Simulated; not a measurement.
**AgI, one cell by several methods**

```
Ag I
1.0
     0.00000    3.07888    3.07888
     3.07888    0.00000    3.07888
     3.07888    3.07888    0.00000
Ag I
1 1
Direct
  0.00000 0.00000 0.00000
  0.50000 0.50000 0.50000
```

Atom numbers follow the list: Ag1, I2.

The cell was built from the rocksalt type and relaxed in the same program, and has space group Fm-3m; it needn't be a known or the stable phase.

No spin–orbit coupling, which matters for the heavy atoms here.

All numbers are computed: DFT, PBE, PAW with the program's default frozen-core files, scalar-relativistic; DFT, PBE, all-electron PAW with datasets made for the crystal, scalar-relativistic; DFT, PBE, all-electron LAPW, scalar-relativistic.

For PAW: a Γ-centred 11×11×11 k mesh, Fermi–Dirac smearing of 0.08 eV, cutoff 420 eV, no spin polarisation. The crystal-made all-electron datasets (AE datasets) take a cutoff of 240 eV at this cell. LAPW targets a basis error of 0.25 meV/atom. The runs share mesh, smearing and spin set-up. Plane-wave (PAW) pressures include the program's estimate of the Pulay term.

Stress and pressure are positive in compression.

Levels count from the top of the valence band.

```tsv
quantity	PAW	AE datasets	LAPW
pressure (GPa)	0.00	0.01	0.01
band gap (eV)	0.723	0.723	0.723
highest filled level at L (eV)	0.000	0.000	0.000
lowest empty level at L (eV)	3.421	3.421	3.421
highest filled level at Γ (eV)	-1.288	-1.288	-1.288
lowest empty level at Γ (eV)	0.993	0.993	0.993
highest filled level at K (eV)	-1.243	-1.243	-1.243
lowest empty level at K (eV)	2.119	2.119	2.119
```

PAW's pressure differs from the LAPW value by about 0.01 GPa or less. Datasets made for the crystal and LAPW share parts of one code, so their agreement isn't an independent check.

Timing: 3 timed runs behind this (inputs of 2 atoms) took 12 to 33 s of wall time each, on one thread of Arm Neoverse V2. Launch command: `dft run input.yaml --threads 1 --pin off --max-ram 2048MiB --backend cpu --events-out ev --progress --plain --runs-dir out`. The hosts were shared, so the times are rough. The program was a development build.
